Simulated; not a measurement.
# Relaxation path: InAs (wurtzite type)

DFT, PBE, PAW with the program's default frozen-core files, scalar-relativistic; a Γ-centred 9×9×5 k mesh, Fermi–Dirac smearing of 0.05 eV, no spin polarisation. The run relaxes shape and atoms at held volume.

Command: `dft run input.yaml --threads 1 --pin off --max-ram 3072MiB --backend cpu --events-out ev --progress --plain --runs-dir out` It took 50 s on 1 thread of Intel(R) Xeon(R) Platinum 8488C (Sapphire Rapids), with other jobs on the host, peak memory 0.43 GiB.

PAW: frozen-core files, cutoff 420 eV; forces are relaxed below 0.005 eV/Å.

Each step lists its free energy a cell above the last geometry, the pressure, the cell vectors (Å), and Cartesian positions (Å) with forces (eV/Å).

The first step:

```
step 1  dF = 67.26 meV  P = 60.9 GPa
  cell 3.7625 0.0000 0.0000  -1.8813 3.2585 0.0000  0.0000 0.0000 6.1808
  In 0.0000 2.1723 0.0046   0.0000 0.0000 0.1955
  In 1.8813 1.0862 3.0950   0.0000 0.0000 0.1955
  As 0.0000 2.1723 2.3194   0.0000 0.0000 -0.1955
  As 1.8813 1.0862 5.4098   0.0000 0.0000 -0.1955
```

Task: Where does the relaxation end, and by which steps?

Result: After 6 geometries, with conventional a, b, c = 3.629, 3.629, 6.645 Å, at 18.944 Å³/atom and 57.8 GPa in space group P6_3mc, with a shortest distance of 2.294 Å. The further steps:
```
step 2  dF = 54.73 meV  P = 60.8 GPa
  cell 3.7445 0.0000 0.0000  -1.8722 3.2428 0.0000  0.0000 0.0000 6.2406
  In 0.0000 2.1619 0.0181   0.0000 0.0000 0.1900
  In 1.8722 1.0809 3.1384   0.0000 0.0000 0.1900
  As 0.0000 2.1619 2.3284   0.0000 0.0000 -0.1901
  As 1.8722 1.0809 5.4487   0.0000 0.0000 -0.1901
step 3  dF = 16.40 meV  P = 58.6 GPa
  cell 3.6558 0.0000 0.0000  -1.8279 3.1660 0.0000  0.0000 0.0000 6.5471
  In 0.0000 2.1107 0.0954   0.0000 0.0000 -0.5705
  In 1.8279 1.0553 3.3689   0.0000 0.0000 -0.5705
  As 0.0000 2.1107 2.3663   0.0000 0.0000 0.5705
  As 1.8279 1.0553 5.6398   0.0000 0.0000 0.5705
step 4  dF = 8.57 meV  P = 56.5 GPa
  cell 3.5935 0.0000 0.0000  -1.7968 3.1121 0.0000  0.0000 0.0000 6.7760
  In 0.0000 2.0747 0.1223   0.0000 0.0000 0.1595
  In 1.7968 1.0374 3.5103   0.0000 0.0000 0.1595
  As 0.0000 2.0747 2.4255   0.0000 0.0000 -0.1595
  As 1.7968 1.0374 5.8135   0.0000 0.0000 -0.1595
step 5  dF = 2.50 meV  P = 58.4 GPa
  cell 3.6405 0.0000 0.0000  -1.8203 3.1528 0.0000  0.0000 0.0000 6.6022
  In 0.0000 2.1019 0.0902   0.0000 0.0000 0.2094
  In 1.8203 1.0509 3.3913   0.0000 0.0000 0.2094
  As 0.0000 2.1019 2.3922   0.0000 0.0000 -0.2093
  As 1.8203 1.0509 5.6932   0.0000 0.0000 -0.2093
step 6  dF = 0.00 meV  P = 57.8 GPa
  cell 3.6286 0.0000 0.0000  -1.8143 3.1425 0.0000  0.0000 0.0000 6.6455
  In 0.0000 2.0950 0.1024   0.0000 0.0000 0.0002
  In 1.8143 1.0475 3.4251   0.0000 0.0000 0.0002
  As 0.0000 2.0950 2.3963   0.0000 0.0000 -0.0002
  As 1.8143 1.0475 5.7191   0.0000 0.0000 -0.0002
step 7  dF = -0.67 meV  P = 57.8 GPa  (same geometry on a basis chosen anew; earlier energies don't compare to the last digit)
  cell 3.6286 0.0000 0.0000  -1.8143 3.1425 0.0000  0.0000 0.0000 6.6455
  In 0.0000 2.0950 0.1024   0.0000 0.0000 -0.0006
  In 1.8143 1.0475 3.4251   0.0000 0.0000 -0.0006
  As 0.0000 2.0950 2.3963   0.0000 0.0000 0.0006
  As 1.8143 1.0475 5.7191   0.0000 0.0000 0.0006
```
